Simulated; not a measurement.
How far is this Sn₂Pb₃S₅ from the hull?

Theory: DFT PBE, scalar-relativistic, plane waves, PAW. All cells share a 420 eV cutoff and Γ-centred k meshes spaced at most about 0.3 Å⁻¹ (about 0.25 or finer for metals, 2π included). No spin polarisation.

Energies over the elements count from the elements' standard structures at the same level, with no fitted energy shifts. The references include grey tin.

These are static total energies at zero pressure. For metals, differences of a few meV/atom aren't resolved. No dispersion correction is applied, so the spacing and binding between layers, chains or molecules are poorly described (SnS Pnma). These runs have no spin–orbit coupling, which can matter for Pb. The reference form of S is held partly by dispersion forces, which this level lacks.

The competitors are the elements and 8 reference phases of this chemical system (from databases or known types: PbS, PbS2, Sn2S3, Sn3Pb, SnPb, SnPb3, SnS, SnS2), relaxed at the same level; other known phases may be missing.

The candidate was reached from: Sn and Pb ordered on rock salt sites.

```
Sn Pb S
1.0
     2.10358    1.21450   17.15998
    -2.10358    1.21450   17.15998
     0.00000   -2.42900   17.15998
Sn Pb S
2 3 5
Direct
  0.19893 0.19893 0.19893
  0.80107 0.80107 0.80107
  0.59862 0.59862 0.59862
  0.00000 0.00000 0.00000
  0.40138 0.40138 0.40138
  0.89768 0.89768 0.89768
  0.29929 0.29929 0.29929
  0.70071 0.70071 0.70071
  0.10232 0.10232 0.10232
  0.50000 0.50000 0.50000
```

Task: Is it stable, and against what?

Result: Not stable. Its formation energy is -0.491 eV/atom. The lowest competing mixture at this composition is this:

| phase | space group | source | share of atoms | ΔE_f (eV/atom) |
| --- | --- | --- | --- | --- |
| PbS | Fm-3m (No. 225) | COD | 0.6000 | -0.550 |
| SnS | Pnma (No. 62) | COD | 0.4000 | -0.457 |

The mixture lies at -0.513 eV/atom, and the candidate lies 22 meV/atom above it (21 meV/atom from unrounded values). The candidate matches no cell in the subsets of the Crystallography Open Database and the Materials Project at hand. That margin is within the range where metastable phases are often made. Whether it is a true minimum wasn't tested by phonons.
